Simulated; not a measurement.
Method: DFT PBE, scalar-relativistic, plane waves, PAW. Settings: cutoff 420 eV, Γ-centred meshes spaced at most about 0.3 Å⁻¹, and about 0.25 Å⁻¹ or finer for metals (2π included), Gaussian smearing. No spin polarisation.

Temperature and zero-point effects are left out.

Two forms of As3Se2 were relaxed alike.

A.

Space group R-3m:H (No. 166). a = 3.731 Å, b = 3.731 Å, c = 28.426 Å, α = 90.00°, β = 90.00°, γ = 120.00°
```
atom  site  symmetry       x       y       z
  As    6c        3m  0.3333  0.6667  0.8570
  As    3a       -3m  0.0000  0.0000  0.0000
  Se    6c        3m  0.6667  0.3333  0.9438
```

B.

Space group C2/m (No. 12). a = 11.307 Å, b = 3.553 Å, c = 18.564 Å, α = 90.00°, β = 97.14°, γ = 90.00°
```csv
atom,site,symmetry,x,y,z
As,4i,m,0.5947,0.0000,0.8790
As,4i,m,0.7877,0.0000,0.9613
As,4i,m,0.8999,0.0000,0.4647
Se,4i,m,0.6478,0.5000,0.7986
Se,4i,m,0.9524,0.5000,0.3836
```

Question: Which is lower in energy, and by how much?

Answer: B is lower, by 30 meV/atom. A has space group R-3m (No. 166), 22.8 Å³/atom and no gap on its mesh; B has space group C2/m (No. 12), 37.0 Å³/atom and a gap of 0.64 eV. Counting Se atoms around As (those within 1.25 times the shortest such distance or 1.15 times the sum of covalent radii; a plus sign parts nearer from farther groups; the shortest distance is added where it is long for a bond; a slash parts the counts of unlike sites), A has As 3 from 3.3 Å/6 and B has As 2/2+1 from 3.7 Å. A holds As–As nets (shortest 2.54 Å); B holds As–As chains (shortest 2.47 Å). In A, As on a site of symmetry 3m is surrounded by 3 As at 2.54 Å; As on a site of symmetry -3m has 6 Se at 2.68 Å; Se is surrounded by 3 As at 2.68 Å. In B, As on its first site has 2 Se at 2.44 Å and 1 As at 2.50 Å; around As on its second site lie 3 As at 2.50 Å; around Se on its first site lie 2 As at 2.44 Å; 2 more sites not described. Both come from invented guesses.

For metals, differences of a few meV/atom aren't resolved. Weakly bound directions are ill-defined at this level, which has no dispersion term (C2/m), and this can change margins and order among such cells. Kohn–Sham gaps at this level usually fall short of measured ones. In R-3m an odd number of electrons in the primitive cell allows no gap without spin; a larger cell or a magnetic state could open one. Cells relaxed within their symmetry can be saddle points.
